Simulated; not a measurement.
## How far is PAW off for YbAs?

```xyz
2
Lattice="0.0000 2.9033 2.9033 2.9033 0.0000 2.9033 2.9033 2.9033 0.0000" Properties=species:S:1:pos:R:3 pbc="T T T"
Yb    0.0000    0.0000    0.0000
As    2.9033    2.9033    2.9033
```

Atom numbers follow the list: Yb1, As2.

The structure comes from a relaxation in the same program, started in the rocksalt type, and has space group Fm-3m. Whether it is a known phase or the ground state wasn't checked.

Semilocal functionals without a Hubbard term describe localised f shells poorly; where the shell is localised, the real material differs.

No spin–orbit coupling, which matters for the heavy atoms here.

Methods: DFT, LDA, PAW with the program's default frozen-core files, scalar-relativistic; DFT, LDA, all-electron LAPW, scalar-relativistic.

For PAW: a Γ-centred 10×10×10 k mesh, Fermi–Dirac smearing of 0.05 eV, cutoff 420 eV, no spin polarisation; the PAW files were made with PBE, and the program remakes their frozen cores for this functional. LAPW targets a basis error of 0.25 meV/atom. The runs share mesh, smearing and spin set-up. Plane-wave (PAW) pressures include the program's estimate of the Pulay term.

Stress and pressure are positive in compression.

Levels count from the Fermi level.

```
                      quantity     PAW    LAPW
                pressure (GPa)   -5.58   -5.58
highest filled level at X (eV)  -0.298  -0.301
  lowest empty level at X (eV)   0.355   0.355
highest filled level at Γ (eV)  -0.328  -0.330
  lowest empty level at Γ (eV)   1.472   1.472
highest filled level at W (eV)  -0.247  -0.248
  lowest empty level at W (eV)   4.214   4.216
```

PAW's pressure differs from the LAPW value by about 0.01 GPa or less.

Run times: of two timed runs behind this (inputs of 2 atoms), the shorter took 4.9 s of wall time and the longer 24 s, on one thread (processor not recorded). The program was a development build.
